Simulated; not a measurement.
These are results of an electronic-structure code, DFT PBE, scalar-relativistic, plane waves, PAW, and for the lanthanide a 4f-in-core norm-conserving potential, not measurements. Settings: cutoff 660 eV, Γ-centred meshes spaced at most about 0.3 Å⁻¹, and about 0.25 Å⁻¹ or finer for metals (2π included), Gaussian smearing. No spin polarisation.

Temperature and zero-point effects are left out.

Two relaxed structures of PrPb5:

A.

```
Pr Pb
1.0
     3.30314    1.90707    5.24556
    -3.30314    1.90707    5.24556
     0.00000   -3.81414    5.24556
Pr Pb
1 5
Direct
  0.50000 0.50000 0.50000
  0.50000 0.50000 0.00000
  0.00000 0.50000 0.50000
  0.50000 0.00000 0.50000
  0.13649 0.13649 0.13649
  0.86351 0.86351 0.86351
```

B.

```
Pr Pb
1.0
     5.65485    0.00000    0.00000
    -2.82742    4.89724    0.00000
     0.00000    0.00000    6.83380
Pr Pb
1 5
Direct
  0.00000 0.00000 0.50000
  0.33333 0.66667 0.75689
  0.66667 0.33333 0.75689
  0.66667 0.33333 0.24311
  0.33333 0.66667 0.24311
  0.00000 0.00000 0.00000
```

Problem. Which form is favoured at zero pressure, and by what margin per atom?

Solution. B is lower, by 58 meV/atom. A has space group R-3m (No. 166), 33.0 Å³/atom and no gap on its mesh; B has space group P6/mmm (No. 191), 31.5 Å³/atom and no gap. Counting all near atoms (those within 1.25 times the shortest distance at each site; a plus sign parts nearer from farther groups; a slash parts the counts of unlike sites), A has Pr 6+6, Pb 6+6/16 and B has Pr 14, Pb 11/14. The denser one is the lower, and pressure would at first widen the difference. In A, around Pr lie 6 Pb at 3.24 Å and 6 Pb at 3.84 Å; around Pb on a site of symmetry 2/m lie 2 Pr at 3.24 Å, 4 Pb at 3.30 Å, 2 Pb at 3.64 Å and 4 Pb at 3.94 Å; Pb on a site of symmetry 3m is surrounded by 3 Pb at 3.64 Å, 3 Pr at 3.84 Å, 9 Pb at 3.93–3.94 Å and 1 Pb at 4.30 Å. In B, around Pr lie 2 Pb at 3.42 Å and 12 Pb at 3.71 Å; around Pb on a site of symmetry 3m lie 8 Pb at 3.26–3.66 Å and 3 Pr at 3.71 Å; Pb on a site of symmetry 6/mmm is surrounded by 2 Pr at 3.42 Å and 12 Pb at 3.66 Å. Both come from invented guesses.

These runs have no spin–orbit coupling, which can matter for Pb. Cells relaxed within their symmetry can be saddle points.

The lanthanide is trivalent by construction, without f bands, f moments or other valences.
